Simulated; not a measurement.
Computed with DFT PBE, scalar-relativistic, plane waves, PAW. Settings: cutoff 420 eV, Γ-centred meshes spaced at most about 0.3 Å⁻¹, and about 0.25 Å⁻¹ or finer for metals (2π included), Gaussian smearing. Spin is collinear in cells that carry moments; the others ran without spin or lost their moments.

All energies are static (0 K, no zero-point motion).

Question: Which of these relaxed structures of ZrMoS₃ is the lowest in energy?
A.
(no moments)
```
Zr Mo S
1.0
     2.59461   -4.10116    0.00000
     2.59461    4.10116    0.00000
     0.00000    0.00000    4.55080
Zr Mo S
1 1 3
Direct
  0.50000 0.50000 0.00000
  0.00000 0.00000 0.50000
  0.00000 0.00000 0.00000
  0.00000 0.50000 0.50000
  0.50000 0.00000 0.50000
```

B.
(parallel moments up to 3.9 μB)
```
Zr Mo S
1.0
     4.94415    0.00000    0.00000
     0.00000    4.94415    0.00000
     0.00000    0.00000    4.94415
Zr Mo S
1 1 3
Direct
  0.50000 0.50000 0.50000
  0.00000 0.00000 0.00000
  0.00000 0.50000 0.50000
  0.50000 0.00000 0.50000
  0.50000 0.50000 0.00000
```

C.
(no moments)
```
Zr Mo S
1.0
     4.62692    0.00000    0.00000
     0.00000    4.62692    0.00000
     0.00000    0.00000    4.62692
Zr Mo S
1 1 3
Direct
  0.00000 0.00000 0.00000
  0.50000 0.50000 0.50000
  0.50000 0.50000 0.00000
  0.00000 0.50000 0.50000
  0.50000 0.00000 0.50000
```

Answer: A. The next of these, C, lies 50 meV/atom higher. Forms: A Cmmm; C cubic perovskite type, Pm-3m; B cubic perovskite type, Pm-3m. Counting S atoms around Mo and Zr (those within 1.25 times the shortest such distance or 1.15 times the sum of covalent radii, 1.27 where that leaves under three; a plus sign parts nearer from farther groups; the shortest distance is added where it exceeds 1.18 times the sum of covalent radii): A has Zr 2+8, Mo 6; C has Zr 12, Mo 6; B has Zr 6, Mo 12 from 3.5 Å. All come from invented guesses.

The magnetic state reached may not be the lowest. Cells relaxed within their symmetry can be saddle points. Some types were kept out of the candidates beforehand, so the set may lack a known form.
